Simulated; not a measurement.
Response of TlF to small distortions

```
Tl F
1.0
     0.00000    3.07896    3.07896
     3.07896    0.00000    3.07896
     3.07896    3.07896    0.00000
Tl F
1 1
Cartesian
  0.0000 0.0000 0.0000
  1.5395 1.5395 1.5395
```

Atom numbers follow the list: Tl1, F2.

The structure comes from a relaxation in the same program, started in the zincblende type, and has space group F-43m. Whether it is a known phase or the ground state wasn't checked.

No spin–orbit coupling, which matters for the heavy atoms here.

Theory: DFT, PBE, all-electron LAPW, scalar-relativistic.

The runs use a Γ-centred 13×13×13 k mesh, Fermi–Dirac smearing of 0.05 eV, basis error target 0.5 meV/atom, no spin polarisation.

The unchanged cell is at 0.02 GPa.

x, y and z are the Cartesian axes of the cell as listed; fractional coordinates follow a strain, and an engineering shear is twice the off-diagonal strain component.

(1) With this change (z strained by -1 % at fixed volume), what becomes of the energy and stress and gap?

With z strained by -1.5 % at fixed volume: energy change under 1 meV/atom; stress change (xx, yy, zz, yz, xz, xy) -0.02, -0.02, 0.03, 0.00, 0.00, 0.00 GPa, compression positive; gap on the k mesh 3.24 → 3.23 eV.

(2) With this change (atom 1 (Tl) moved by (0.0500, 0.0000, 0.0000) Å), what becomes of the energy and stress and forces and gap?

(3) What force constant does this one finite step give for Tl1 along its displacement (all its periodic images move with it)?

Results:

(1) Energy change under 1 meV/atom; stress change (xx, yy, zz, yz, xz, xy) -0.02, -0.02, 0.02, 0.00, 0.00, 0.00 GPa, compression positive; gap on the k mesh 3.24 → 3.23 eV.

(2) Energy change under 1 meV/atom; stress change (xx, yy, zz, yz, xz, xy) 0.02, 0.02, 0.02, 0.14, 0.00, 0.00 GPa, compression positive; change of the force on Tl1 (-0.058, 0.000, 0.000) eV/Å; gap on the k mesh 3.24 → 3.24 eV.

(3) k = −ΔF·u/|u|² = 1.16 eV/Å², so the force pulls the atom back.

Run times: 4 timed runs behind this (inputs of 2 atoms) took 54 s to 3.8 min of wall time each, on one thread (processor not recorded). The program was a development build.
